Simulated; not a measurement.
# Calculated with an electronic-structure code: LiRuF₆, relaxation

Run with:

```bash
dft run input.yaml --threads 2 --pin off --max-ram 2560MiB --backend cpu --events-out ev --progress --plain --runs-dir out
```

input.yaml:

```yaml
crystal:
  lattice:
    - [2.54534706, 4.40867094, 0.0]
    - [-2.54534706, 4.40867094, 0.0]
    - [-2.54534706, 1.46955328, 4.56821607]
  atoms:
    - { symbol: Li, position: [0.5, 0.0, 0.5] }
    - { symbol: Ru, position: [0.0, 0.0, 0.0] }
    - { symbol: F, position: [0.238, 0.1248, 0.7609] }
    - { symbol: F, position: [0.6372, 0.4771, 0.7609] }
    - { symbol: F, position: [0.8857, 0.8763, 0.7609] }
    - { symbol: F, position: [0.762, 0.8752, 0.2391] }
    - { symbol: F, position: [0.3628, 0.5229, 0.2391] }
    - { symbol: F, position: [0.1143, 0.1237, 0.2391] }
  symmetry: { tolerance: 0.0003 }
kpoints:
  mp_grid: { grid: [5, 5, 5], shift: [0, 0, 0] }
magnetization:
  spin_polarized: false
scf:
  occupations: { method: fermi_dirac, width: 0.0959 }
  lower_state_search: "off"
hamiltonian:
  pseudopotentials: { kind: paw }
  xc: r2scan
basis:
  ecutwfc: 500
  fft_grid_basis: typed
relax:
  max_steps: 40
  cell: { p_target: 0.0 }
  f_tol: 0.03
output:
  forces: true
  stress: true
  eigenvalues: true
  bader: true
  populations: true
  elf: true
  write_potential: true
  volumetric_format: npy
  dos:
    e_range: [-12, 8]
    de: 0.05
    projected: { site_lists: { F: [F], Li: [Li], Ru: [Ru] } }
checkpoint:
  read: saved_state
```

Origin of the cell: a known structure type with other elements, at an estimated volume, so it need not be a known compound.

The saved state is a converged single point of the same cell.

Output (shortened):

```
SCF iter   1: F=-10954.304716 eV  HF=-10954.297109 eV  Δρ=9.27e-4  dr2=6.27e-4  dr2_τ=1.49e-3
SCF iter   2: F=-10954.304970 eV  HF=-10954.305190 eV  Δρ=5.24e-4  dr2=2.83e-4  dr2_τ=1.20e-5
SCF iter   3: F=-10954.305032 eV  HF=-10954.305203 eV  Δρ=5.09e-4  dr2=2.14e-4  dr2_τ=7.27e-6
SCF iter   4: F=-10954.305061 eV  HF=-10954.305194 eV  Δρ=3.78e-4  dr2=1.56e-4  dr2_τ=3.93e-6
SCF iter   5: F=-10954.305095 eV  HF=-10954.305187 eV  Δρ=2.75e-4  dr2=1.03e-4  dr2_τ=1.50e-6
SCF iter   6: F=-10954.305162 eV  HF=-10954.305171 eV  Δρ=9.76e-5  dr2=1.09e-5  dr2_τ=3.22e-7
SCF iter   7: F=-10954.305170 eV  HF=-10954.305170 eV  Δρ=1.03e-5  dr2=6.37e-8  dr2_τ=1.99e-8
SCF iter   8: F=-10954.305170 eV  HF=-10954.305170 eV  Δρ=2.28e-6  dr2=4.32e-9  dr2_τ=4.85e-10
relax step   1: F+E_penalty+E_count = -10954.305170 eV  Δ(F+E_penalty+E_count) = +0.000e0 eV  max|allowed force component| = 3.124e-1 eV/Å  Δτ_max = 0.0000 Å  P = -3.663 GPa  Ω = 102.525 Å³ […]
relax step   2: F+E_penalty+E_count = -10954.342211 eV  Δ(F+E_penalty+E_count) = -3.704e-2 eV  max|allowed force component| = 5.100e-2 eV/Å  Δτ_max = 0.0033 Å  P = -1.238 GPa  Ω = 100.135 Å³ […]
relax step   3: F+E_penalty+E_count = -10954.355638 eV  Δ(F+E_penalty+E_count) = -1.343e-2 eV  max|allowed force component| = 2.981e-2 eV/Å  Δτ_max = 0.0144 Å  P = +0.186 GPa  Ω = 97.154 Å³ […]
relax step   4: F+E_penalty+E_count = -10954.355828 eV  Δ(F+E_penalty+E_count) = -1.901e-4 eV  max|allowed force component| = 2.987e-3 eV/Å  Δτ_max = 0.0016 Å  P = +0.005 GPa  Ω = 97.107 Å³ […]
relax step   5: F+E_penalty+E_count = -10954.350339 eV  Δ(F+E_penalty+E_count) = +5.489e-3 eV  max|allowed force component| = 3.044e-3 eV/Å  Δτ_max = 0.0000 Å  P = +0.049 GPa  Ω = 97.107 Å³  stress off target by 5.08e-2 GPa […]
relax step   6: F+E_penalty+E_count = -10954.350272 eV  Δ(F+E_penalty+E_count) = +6.691e-5 eV  max|allowed force component| = 4.840e-4 eV/Å  Δτ_max = 0.0007 Å  P = -0.007 GPa  Ω = 97.202 Å³ […]
relax step   7: F+E_penalty+E_count = -10954.350333 eV  Δ(F+E_penalty+E_count) = -6.071e-5 eV  max|allowed force component| = 4.889e-4 eV/Å  Δτ_max = 0.0000 Å  P = -0.007 GPa  Ω = 97.202 Å³  stress off target by 7.55e-3 GPa […]
SCF 7 converged in 7 iterations: F = -10954.350333 eV  dr2 = 1.27e-12
basis re-selected at this cell: Δ(F+E_penalty+E_count) = -6.071e-5 eV, ΔP = -0.001 GPa vs the last step (what re-selecting the basis moved, of the pressure what is left beyond the Pulay corre […]
SCF converged after 7 iterations
Free energy (F): -10954.350333 eV
Harris-Foulkes:  -10954.350333 eV  (|F-HF|=7.28e-12)
Internal energy: -10954.004575 eV  (E = F + TS)
E sigma→0 (E₀):  -10954.177454 eV
Entropy (-TS):   -0.345758 eV (-43.220 meV/atom)
Fermi energy:    2.850678 eV
--- Per-component energies (eV) ---
  E_band       = -795.999797
  E_kinetic    = 1767.986641
  E_local      = -6479.649519  (includes V_loc(G=0)·N_el)
  E_nonlocal   = 744.935175
  E_hartree    = 2361.473432
  E_xc         = -663.208182
  E_vxc        = -968.719608  (∫ρ·V_xc dr)
  E_paw        = -4714.593257  (= ΣΔE_a)
  E_vpaw       = -653.923406  (= ΣTr[D̂ρ^β])
  E_aug_tail   = 0.005797  (compensation charges beyond the density's cutoff)
  E_vtau       = 70.418261  (kinetic-family band-sum trace: ∫τ·v_τ [+ j·A + Jᵃ·Aᵃ] dr)
  E_ewald      = -3970.455357
  E_core_change = -0.499305  (= ΣΔE_core)
  E_smearing   = -0.345758  (= −TS)
  Σ components = -10954.350333   (vs F -10954.350333, Δ=0.00e0)
--- Forces (eV/Å), atoms counted from 1 ---
  atom   1  Li     0.000000     0.000000     0.000000
  atom   2  Ru     0.000000     0.000000     0.000000
  atom   3  F     -0.000489     0.000016     0.000326
  atom   4  F      0.000230    -0.000432     0.000326
  atom   5  F      0.000259     0.000415     0.000326
  atom   6  F      0.000489    -0.000016    -0.000326
  atom   7  F     -0.000230     0.000432    -0.000326
  atom   8  F     -0.000259    -0.000415    -0.000326
  max |Σ_I F_I| component: 1.19e-18 eV/Å
--- Stress (GPa, compression-positive) ---
       -0.007300       0.000000       0.000000
       -0.000000      -0.007300       0.000000
       -0.000000       0.000000      -0.007550
  P = ⅓ Tr σ = -0.0074 GPa (-0.074 kbar)
--- Relaxed structure (5 steps of the walk, 5 accepted, 2 SCFs on fresh bases) ---
  F+E_penalty+E_count = -10954.350333 eV   max|allowed force component| = 4.889e-4 eV/Å   (the final SCF, on the basis selected at the relaxed cell)
  cell:  # Å, volume = 97.2016 Å³
    - [2.501867, 4.333361, 1.754e-6]
    - [-2.501867, 4.333361, 1.754e-6]
    - [-2.501867, 1.444452, 4.482852]
  atoms:
    - { symbol: Li, position: [0.500000, -5.551e-17, 0.500000] }
    - { symbol: Ru, position: [0.0, 0.0, 0.0] }
    - { symbol: F, position: [0.240144, 0.126050, 0.759094] }
    - { symbol: F, position: [0.633806, 0.481051, 0.759094] }
    - { symbol: F, position: [0.885144, 0.874712, 0.759094] }
    - { symbol: F, position: [0.759856, 0.873950, 0.240906] }
    - { symbol: F, position: [0.366194, 0.518949, 0.240906] }
    - { symbol: F, position: [0.114856, 0.125288, 0.240906] }
--- Löwdin populations: 8 sites ---
  site symbol       q [e]
     0     Li      2.2359
     1     Ru     14.0191
     2      F      7.4171
     3      F      7.4171
     4      F      7.4171
     5      F      7.4171
     6      F      7.4171
     7      F      7.4171
  spilling = 0.003970 (of n_electrons = 61.000000)
--- Bader charges: 8 sites ---
  site symbol  charge [e]  shift [e]
     0     Li      0.9273     0.0007
     1     Ru      2.4542     0.0091
     2      F     -0.5636     0.0016
     3      F     -0.5636     0.0016
     4      F     -0.5636     0.0016
     5      F     -0.5636     0.0016
     6      F     -0.5636     0.0016
     7      F     -0.5636     0.0016
  estimated error of the sums over rays = 1.9e-4 e
```

The starting structure.

Space group R-3 (No. 148); the run's cell has a = 5.091 Å, b = 5.091 Å, c = 5.432 Å, α = 62.06°, β = 90.00°, γ = 60.00°. Shortest distances: F–Ru 1.89 Å, F–Li 2.05 Å, F–F 2.66 Å.

After:

Space group R-3 (No. 148); the run's cell has a = 5.004 Å, b = 5.004 Å, c = 5.333 Å, α = 62.02°, β = 90.00°, γ = 60.00°. Shortest distances: F–Ru 1.87 Å, F–Li 2.00 Å, F–F 2.64 Å.

```yaml
Free_energy_lowered_by: 5.6 meV/atom
Volume_change: -5.19 %
Final_pressure: -0.01 GPa
Relaxation_steps_listed: 7
Formation_energy_elements_under_the_same_functional_gases_as_molecules_uncorrected: -2.150 eV/atom
```

Caveats: no moments, though an odd count or open d shells may carry them; the k mesh is coarse if the cell is a metal; the relaxation held the start's symmetry, so the end may be a saddle point.

Time: 52 s of wall time on 2 CPU thread(s) of a shared host, from a saved density.
